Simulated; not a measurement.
Computed with DFT PBE, scalar-relativistic, plane waves, PAW. Settings: cutoff 420 eV, Γ-centred meshes spaced at most about 0.3 Å⁻¹, and about 0.25 Å⁻¹ or finer for metals (2π included), Gaussian smearing. No spin polarisation.

Formation energies are uncorrected and refer to the elements' standard structures at the same level.

All energies are static (0 K, no zero-point motion).

Other known phases may be missing.

Formation energies in the Na–Ti system:

| phase | lowest cell reached from | ΔE_f (eV/atom) |
| --- | --- | --- |
| Na | the element | -0.001 |
| Ti | the element | -0.005 |
| Na3Ti | Cu3Au (L1_2) type (Pm-3m) | 0.808 |
| Na2Ti | a relaxed cell, shaken at random and relaxed again | 0.624 |
| NaTi | a relaxed cell, shaken at random and relaxed again | 0.600 |
| NaTi2 | Cu2Sb type (P4/nmm) | 0.693 |
| NaTi3 | TiAl3 (D0_22) type (I4/mmm) | 0.662 |

The lowest database cells of Na (-0.001) and Ti (-0.005) lie slightly below the reference, hence the non-zero entries.

Q: Which phases lie on the convex hull?

A: Only the elements.

Q: Into what does Na3Ti decompose, and with what gain?

A: Into 75.0 % Na + 25.0 % Ti by atoms, gaining 0.81 eV/atom.

Q: Into what does NaTi3 decompose, and with what gain?

A: Into 25.0 % Na + 75.0 % Ti by atoms, gaining 0.67 eV/atom.

Some structure types and database cells were kept out of the candidates from the start, so a known form may be missing.
